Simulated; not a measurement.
A free-standing 1T monolayer of PdTe2 was relaxed with 5 functionals in a PAW code, cell and atoms free, the symmetry of the start kept (meshes: PBE 6×6×1, r2SCAN 6×6×1, PBEsol 6×6×1, LDA 6×6×1, HSE06 6×6×1). The cell comes from a prototype generator: it can be a known phase or a hypothetical one. Spin polarisation is off.

The PBE result:
```
CELL_PARAMETERS angstrom
4.03488 0.00000 0.00000
-2.01744 3.49431 0.00000
0.00000 0.00000 30.61846
ATOMIC_POSITIONS crystal
Pd 0.00000 0.00000 0.29394
Te 0.33333 0.66667 0.33883
Te 0.66667 0.33333 0.24905
```
The sheet repeats along a and b alone.

In-plane lattice: a = 4.035 Å, b = 4.035 Å, γ = 120.0°; thickness between the outer nuclei 2.75 Å. Pd is surrounded by 6 Te at 2.70 Å; Te is surrounded by 3 Pd at 2.70 Å.

Q: How does the cell change with LDA?

A: a = 3.935 Å; the area differs by -4.9 % from PBE's. Pd has 6 Te at 2.65 Å; Te has 3 Pd at 2.65 Å.

Q: What lattice does HSE06 give?

A: a = 3.974 Å; the area differs by -3.0 % from PBE's. Pd is surrounded by 6 Te at 2.67 Å; Te is surrounded by 3 Pd at 2.67 Å.

Q: Held at the r2SCAN cell, what mean stress does LDA find, and does its sign point to its own minimum?

A: Yes. LDA -2.51 N/m, and its relaxed area is -2.6 % from r2SCAN's. Compression counts positive, so a positive stress asks for a larger cell.

Time and hardware: 7 timed runs behind this (inputs of 3 atoms) took 7 s to 4.6 min of wall time each (median 43 s), on 2 threads of AMD EPYC 7R13 (Zen 3), plus one NVIDIA H100 GPU for 5 of the runs. For example: LDA single point, 7 s on 2 threads; HSE06 relaxation, 4.6 min on one NVIDIA H100 GPU, with 2 threads. Each time covers all that its run computed. The hosts were shared, and the program was a development build.
